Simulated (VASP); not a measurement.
VSe:

```xyz
4
Lattice="0.0000 3.3195 3.3195 3.3195 0.0000 3.3195 3.3195 3.3195 0.0000" Properties=species:S:1:pos:R:3 pbc="T T T"
V     0.0000    0.0000    0.0000
V     3.3195    3.3195    3.3195
Se    1.6598    1.6598    1.6598
Se    4.9793    4.9793    4.9793
```

The cell comes from a database or a generator and needn't be the stable form of this composition.

Base run:

- Program: VASP 6.6.1
- Functional: PBEsol
- Potentials or basis: VASP PAW PBE potentials, release 64 (V_sv, Se)
- Cutoff: 520 eV
- k mesh: 5 × 5 × 5
- Occupations: gaussian, width 0.05 eV
- Spin: collinear spin, antiferromagnetic start
- Starting moments: [2.0, -2.0, 0.0, 0.0] μB
- Hubbard terms: V d U = 6 eV

Its results: band gap on the k mesh none (metal or under the smearing width); pressure -0.8 GPa; net moment 0.00 μB per cell; site moments V +2.85, -2.85; Se +0.00 μB.

Question: The run is repeated on the same cell with these changes: hubbard terms from V d U = 6 eV to V d U = 3 eV; further incar settings from ALGO = Normal; EDIFF = 1e-06 to ALGO = Normal; EDIFF = 1e-07. What comes out?

Answer: Band gap on the k mesh none (metal or under the smearing width); pressure -5.8 GPa; net moment 0.00 μB per cell; site moments V +2.70, -2.70; Se +0.00 μB.

Caveats: the PAW data sets were made with another functional, which shifts forces and pressure a little.

Of two timed runs behind this (PBEsol+U single point; inputs of 4 atoms), the shorter took 72 s of wall time and the longer 82 s, on one MPI rank of Intel Xeon Platinum 8175M (Skylake/Cascade Lake). Launch command: `mpirun -np 1 vasp_std > vasp.out`. The hosts were shared, so the times are rough.
